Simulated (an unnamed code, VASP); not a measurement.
# Co (free-standing square Co monolayer, spacing 2.375 A): VASP beside the unnamed code, part 2 of 2

Aim: how closely do two programs agree when they are given the same cell, functional and k mesh? The cell is taken from a series of runs on this material, whose earlier steps may have relaxed, scaled, displaced or heated it; both programs get it as it stands.

VASP 6.6.1 and the unnamed code.

So far: Set-up; the unnamed code: single point, PBE, pair 1; VASP: single point, PBE, pair 1; Side by side; the unnamed code: single point, PBE, pair 2.

### 6. VASP: single point, PBE, pair 2

Level of this step: PBE, spin-polarised from a ferromagnetic start (one magnetic atom a cell); plane waves and PAW (Co) (VASP).

The same cell, functional, mesh and smearing now go to VASP, with its own data sets.

The input, INCAR:

```
SYSTEM = Co
PREC = Accurate
ENCUT = 600
EDIFF = 1E-06
NELM = 200
ISMEAR = -1
SIGMA = 0.05
LREAL = .FALSE.
ALGO = Normal
GGA = PE
NBANDS = 13
ISPIN = 2
MAGMOM = 2.07
LASPH = .TRUE.
LMAXMIX = 4
LORBIT = 11
LWAVE = .FALSE.
LCHARG = .FALSE.
ISIF = 2
GGA_COMPAT = .FALSE.
KPAR = 2
```

The input, POSCAR:

```
Co
1.0
    2.4567191000      0.0000000000      0.0000000000
    0.0000000000      2.4567191000      0.0000000000
    0.0000000000      0.0000000000     14.0000000000
Co
1
Direct
    0.0000000000      0.0000000000      0.5000000000
```

The input, KPOINTS:

```
Automatic mesh
0
Gamma
24 24 1
0 0 0
```

Potentials, in the order of the species: Co (PBE family, release 64).

On the command line:

```bash
> mpirun -np 2 vasp_std
```

Numbers of over 12 decimals in the logs are rounded to 6 here.

Output:

```text
[... set-up lines as in an earlier step ...]
 entering main loop
       N       E                     dE             d eps       ncg     rms          rms(c)
DAV:   1     0.398758464001E+02    0.39876E+02   -0.34190E+03  4732   0.570E+02
DAV:   2    -0.429674342427E+01   -0.44173E+02   -0.40182E+02  5086   0.121E+02
DAV:   3    -0.561772553206E+01   -0.13210E+01   -0.13152E+01  5730   0.260E+01
DAV:   4    -0.563499258156E+01   -0.17267E-01   -0.17264E-01  6331   0.323E+00
[...]
DAV:  21    -0.512157839884E+01   -0.13765E-04   -0.34003E-07  4992   0.293E-03    0.564E-04
DAV:  22    -0.512158590773E+01   -0.75089E-05   -0.28513E-07  4922   0.165E-03    0.329E-04
DAV:  23    -0.512158659206E+01   -0.68432E-06   -0.13414E-08  4861   0.664E-04
   1 F= -.51215866E+01 E0= -.51138953E+01  d E =-.153826E-01  mag=     2.0196
```

Parts of OUTCAR (step 6):

```text
  Total       -2.4483995     -2.4483995     -0.0063175      0.0000000      0.0000000      0.0000000
  in kB      -46.4252044    -46.4252044     -0.1197881      0.0000000      0.0000000      0.0000000
  external PRESSURE =     -30.9900656 kB  Pullay stress =       0.0000000 kB

 POSITION                                       TOTAL-FORCE (eV/Angst)
 -----------------------------------------------------------------------------------
      0.00000      0.00000      7.00000         0.000000      0.000000      0.000000
 -----------------------------------------------------------------------------------
    total drift:                                0.000000      0.000000      0.000000

  FREE ENERGIE OF THE ION-ELECTRON SYSTEM (eV)
  ---------------------------------------------------
  free  energy   TOTEN  =        -5.1215865921 eV

  energy  without entropy=       -5.1062039639  energy(sigma->0) =       -5.11389528

 magnetization (x)
# of ion       s       p       d       tot
------------------------------------------
    1        0.022  -0.023   2.055   2.053

[... 1 part as in an earlier step ...]

[... 2 further parts left out ...]
[key lines of the parts left out:]
E-fermi :  -2.6575
```

### 7. Comparison

What differs besides the data sets and the points named for the pairs above, as far as they apply: the data sets hold 17 valence electrons in the unnamed code (on its PAW soft_1 files) and 9 in VASP. Total energies have different zeros and are not compared.

The two programs side by side:

| quantity | unnamed code | VASP | difference |
| --- | --- | --- | --- |
| pressure (GPa) | -3.11 | -3.10 | -0.01 |
| total moment (μB) | 2.03 | 2.02 | +0.01 |
| moment on Co1 (μB) | 2.07 | 2.05 | +0.02 |

Where the cell holds vacuum, a pressure given here is an average over it and none of the material.

### 8. The unnamed code: single point, PBE, pair 3

A single point takes one fixed geometry, so differences don't come from the geometry; what else differs is listed under the comparison.

The cell is taken from a series of runs on this material, whose earlier steps may have relaxed, scaled, displaced or heated it; both programs get it as it stands.

The input, input.yaml:

```yaml
crystal:
  lattice:
    - [2.4567191, 0.0, 0.0]
    - [0.0, 2.4567191, 0.0]
    - [0.0, 0.0, 14.0]
  atoms:
    - { symbol: Co, position: [0.0, 0.0, 0.5], spin: 2.0 }
magnetization:
  spin_polarized: true
kpoints:
  mp_grid: { grid: [24, 24, 1] }
hamiltonian:
  xc: pbe
  pseudopotentials: { kind: paw, paw: { folder: soft_1 } }
scf:
  occupations: { method: fermi_dirac, width: 0.05 }
  max_iter: 120
  convergence: { dr2_threshold: 1.0e-08 }
  lower_state_search: "off"
basis:
  ecutwfc: 420.0
output:
  stress: true
```

On the command line:

```bash
> dft run input.yaml --threads 1 --pin off --max-ram 2560MiB --backend cpu --events-out ev --progress --plain --runs-dir out
```

Output:

```text
[...]
Crystal: 1 atoms, lattice volume = 84.497 Å³
Basis set: ecut = 420 eV, 1591 PW (Γ)
Bands: 14, of which v1, the nominal top of the filled ones, is band 9 counted from 1 (8 counted from 0)
Symmetry: 16 space group operations
[...]
k-points: 91 of 576
[...]
Internal energy: -5124.213423 eV  (E = F + TS)
E sigma→0 (E₀):  -5124.221112 eV
Entropy (-TS):   -0.015377 eV (-15.377 meV/atom)
Fermi energy:    -1.568876 eV
[...]
--- Stress (GPa, compression-positive) ---
       -4.661741      -0.000000       0.000000
        0.000000      -4.661741       0.000000
        0.000000       0.000000      -0.000313
  P = ⅓ Tr σ = -3.1079 GPa (-31.079 kbar)
[key lines of the parts left out:]
SCF converged after 15 iterations
Magnetization: 2.0294 μB (9.5147 up, 7.4853 down)
Free energy (F): -5124.228800 eV
```

The job ended after 19 s (1 thread of Arm Neoverse V1, shared host; peak memory 0.42 GiB).

### 9. VASP: single point, PBE, pair 3

The same cell, functional, mesh and smearing now go to VASP, with its own data sets.

INCAR is that of step 6.

POSCAR is that of step 6.

KPOINTS is that of step 6.

On the command line:

```bash
> mpirun -np 2 vasp_std
```

Output:

```text
[... set-up lines as in an earlier step ...]
 entering main loop
       N       E                     dE             d eps       ncg     rms          rms(c)
[... 23 cycles as in an earlier step ...]
   1 F= -.51215866E+01 E0= -.51138953E+01  d E =-.153826E-01  mag=     2.0196
```

Parts of OUTCAR (step 9):

```text
[... 7 parts as in an earlier step ...]

[... 1 further part left out ...]
[key lines of the parts left out:]
E-fermi :  -2.6575
```

### 10. Differences

What differs besides the data sets and the points named for the pairs above, as far as they apply: the data sets hold 17 valence electrons in the unnamed code (on its PAW soft_1 files) and 9 in VASP. Total energies have different zeros and are not compared.

The two programs side by side:

| quantity | unnamed code | VASP | difference |
| --- | --- | --- | --- |
| pressure (GPa) | -3.11 | -3.10 | -0.01 |
| total moment (μB) | 2.03 | 2.02 | +0.01 |
| moment on Co1 (μB) | 2.07 | 2.05 | +0.02 |

Where the cell holds vacuum, a pressure given here is an average over it and none of the material.

### 11. What came out

```yaml
difference_in_total_moment_single_point_pbe_pair_1: 0.015 μB
difference_in_total_moment_single_point_pbe_pair_2: 0.0098 μB
difference_in_total_moment_single_point_pbe_pair_3: 0.0098 μB
```

The difference in total moment is 0.015 μB (single point, PBE, pair 1). The data sets hold unlike numbers of valence electrons (17 in the unnamed code and 9 in VASP), so part of the differences may come from the potentials. Pairs 2 and 3 hold one cell, so they aren't independent. 5 further pairs of this series are not shown here. Such differences can come from data sets, numerical settings and the points named under the comparisons, not from the functional's error against experiment.

[Lines on the potential files, build, host, timing and source positions are cut from VASP's logs without a mark.]

[Logs are printed without paths, hosts, clocks, repeated set-up lines and the standing remarks that a program may print on its own settings, such as how far it seeks lower states.]

[Hosts, paths, dates, database ids (printed as entryN), source tags and the programs' standing remarks are cut or masked in the printed files.]

[VASP runs that did not converge can be left out without a line of their own.]
